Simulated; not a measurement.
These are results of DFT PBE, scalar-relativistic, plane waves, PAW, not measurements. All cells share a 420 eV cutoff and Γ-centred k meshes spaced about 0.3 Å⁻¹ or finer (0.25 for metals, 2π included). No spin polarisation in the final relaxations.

These are static total energies at zero pressure. All come from trial cells, and lower structures may exist.

Task: Which of these relaxed structures of TaF4 is the lowest in energy?
1.

```
Ta F
1.0
    -2.41937    2.41937    2.41937
     2.41937   -2.41937    2.41937
     2.41937    2.41937   -2.41937
Ta F
1 4
Cartesian
  0.0000 0.0000 0.0000
  1.2097 1.2097 -1.2097
  1.2097 -1.2097 1.2097
  1.2097 1.2097 1.2097
  -1.2097 1.2097 1.2097
```

2.

```
Ta F
1.0
     5.60140    0.00000    0.00000
     0.00000   10.79645    0.00000
     0.00000    0.00000    2.85762
Ta F
2 8
Direct
  0.00000 0.00000 0.00000
  0.50000 0.50000 0.00000
  0.77595 0.40141 0.00000
  0.27595 0.09859 0.00000
  0.65557 0.61729 0.50000
  0.84443 0.11729 0.50000
  0.15557 0.88271 0.50000
  0.34443 0.38271 0.50000
  0.72405 0.90141 0.00000
  0.22405 0.59859 0.00000
```

3.

```
Ta F
1.0
     6.08994    0.00000    0.00000
     0.00000    6.08994    0.00000
     0.00000    0.00000    5.16004
Ta F
2 8
Direct
  0.00000 0.00000 0.25000
  0.00000 0.00000 0.75000
  0.10547 0.25226 0.00000
  0.74774 0.10547 0.00000
  0.89453 0.74774 0.00000
  0.25226 0.89453 0.00000
  0.89453 0.25226 0.50000
  0.25226 0.10547 0.50000
  0.10547 0.74774 0.50000
  0.74774 0.89453 0.50000
```

Result: 2. It has space group Pbam (No. 55); the next, 3, with space group P4/mcc (No. 124), lies 61 meV/atom higher. Counting F atoms around Ta (those within 1.25 times the shortest such distance or 1.15 times the sum of covalent radii; a plus sign parts nearer from farther groups), the lowest has Ta 2+4 and the next has Ta 8.

No dispersion correction is applied, so the spacing and binding between layers, chains or molecules are poorly described (Pbam, P4/mcc), and this can change margins and order among such cells. These runs have no spin–orbit coupling, which can matter for Ta. In Im-3m an odd number of electrons in the primitive cell allows no gap without spin; a larger cell or a magnetic state could open one. A magnetic state wasn't ruled out in cells without spin, among them P4/mcc. With atoms moved at random, Pbam came back. Without a clear test, and held by symmetry: P4/mcc and Im-3m. Some types were kept out of the candidates beforehand, so the set may lack a known form.

Run times: 6 of the runs behind this (PBE cell relaxation; inputs of 5 to 10 atoms) took 6.3 to 92 s of wall time each (median 55 s), on one thread of Arm Neoverse V2. Launch command: `dft run input.yaml --threads 1 --pin off --max-ram 2560MiB --backend cpu --events-out ev --progress --plain --runs-dir out`. The hosts were shared, and the program was a development build.
